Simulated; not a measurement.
Calculated with an electronic-structure code: KZrCuS3, relaxation

Input:

```yaml
crystal:
  lattice:
    - [3.736965, 0.0, 0.0]
    - [1.868482, -7.043128, 0.0]
    - [0.0, 0.0, -9.818455]
  atoms:
    - { symbol: K, position: [0.7447, 0.5106, 0.75] }
    - { symbol: K, position: [0.2553, 0.4894, 0.25] }
    - { symbol: Cu, position: [0.4613, 0.0774, 0.75] }
    - { symbol: Cu, position: [0.5387, 0.9226, 0.25] }
    - { symbol: Zr, position: [0.0, 0.0, 0.0] }
    - { symbol: Zr, position: [0.0, 0.0, 0.5] }
    - { symbol: S, position: [0.063, 0.874, 0.75] }
    - { symbol: S, position: [0.937, 0.126, 0.25] }
    - { symbol: S, position: [0.378, 0.244, 0.9515] }
    - { symbol: S, position: [0.622, 0.756, 0.4515] }
    - { symbol: S, position: [0.622, 0.756, 0.0485] }
    - { symbol: S, position: [0.378, 0.244, 0.5485] }
  symmetry: { tolerance: 0.0003 }
kpoints:
  mp_grid: { grid: [6, 6, 2], shift: [0, 0, 0] }
magnetization:
  spin_polarized: false
scf:
  occupations: { method: fermi_dirac }
  lower_state_search: "off"
hamiltonian:
  pseudopotentials: { kind: paw }
  xc: pbe
basis:
  ecutwfc: 420
  fft_grid_basis: typed
relax:
  max_steps: 60
  cell: { p_target: 5.0 }
output:
  forces: true
  stress: true
  eigenvalues: true
  populations: true
  elf: true
  write_potential: true
  volumetric_format: npy
  dos:
    e_range: [-12, 8]
    de: 0.05
    projected: { site_lists: { Cu: [Cu], K: [K], S: [S], Zr: [Zr] } }
  bader: false
checkpoint:
  read: saved_state
```

Launch command:

```bash
dft run input.yaml --threads 2 --pin off --max-ram 3584MiB --backend cpu --events-out ev --progress --plain --runs-dir out
```

Origin of the cell: a known structure type with other elements, at an estimated volume, so it need not be a known compound.

The smearing width isn't typed, so it takes its default of 0.1 eV.

The saved state is a converged single point of the same cell.

Steps («new basis» is an SCF on plane waves selected anew at the same cell):

```tsv
step	ΔH (meV/atom)	max force component (eV/Å)	P (GPa)	volume (Å³)	SCF iterations	step was
1	0.0	0.242	0.92	258.42	8	accepted
2	-19.9	0.280	6.07	235.17	9	accepted
3	-24.9	0.113	4.97	238.32	8	accepted
4	-25.3	0.079	5.00	238.26	6	accepted
5	-25.4	0.025	4.95	238.27	6	accepted
6	-25.4	0.009	5.01	238.16	7	accepted
7	-25.2	0.009	5.01	238.16	7	new basis
```

Before:

Space group Cmcm (No. 63); the run's cell has a = 3.737 Å, b = 7.287 Å, c = 9.818 Å, α = 90.00°, β = 90.00°, γ = 75.14°. Shortest distances: Cu–S 2.30 Å, S–Zr 2.58 Å, Cu–Zr 3.13 Å, K–S 3.17 Å, S–S 3.57 Å, Cu–K 3.58 Å.

After:

Space group Cmcm (No. 63); the run's cell has a = 3.684 Å, b = 6.951 Å, c = 9.646 Å, α = 90.00°, β = 90.00°, γ = 74.64°. Shortest distances: Cu–S 2.27 Å, S–Zr 2.57 Å, K–S 3.02 Å, Cu–Zr 3.07 Å, Cu–K 3.45 Å, S–S 3.54 Å.

```xyz
12
Lattice="3.6836 0.0000 0.0000 1.8418 -6.7026 0.0000 0.0000 0.0000 -9.6461" Properties=species:S:1:pos:R:3 pbc="T T T"
K     3.6836   -3.4161   -7.2346
K     1.8418   -3.2864   -2.4115
Cu    1.8418   -0.4972   -7.2346
Cu    3.6836   -6.2054   -2.4115
Zr    0.0000    0.0000    0.0000
Zr    0.0000    0.0000   -4.8230
S     1.8418   -5.8109   -7.2346
S     3.6836   -0.8917   -2.4115
S     1.8418   -1.7268   -9.1481
S     3.6836   -4.9758   -4.3250
S     3.6836   -4.9758   -0.4980
S     1.8418   -1.7268   -5.3211
```

```
Enthalpy lowered by     : 25.2 meV/atom
Volume change           : -7.84 %
Final pressure          : 5.01 GPa
Relaxation steps listed : 7
```

Caveats: no moments, though an odd count or open d shells may carry them; the k mesh is coarse if the cell is a metal; the relaxation held the start's symmetry, so the end may be a saddle point.

The run took 120 s on 2 threads of Arm Neoverse V2, with other jobs on the host, peak memory 0.83 GiB, from a saved density.
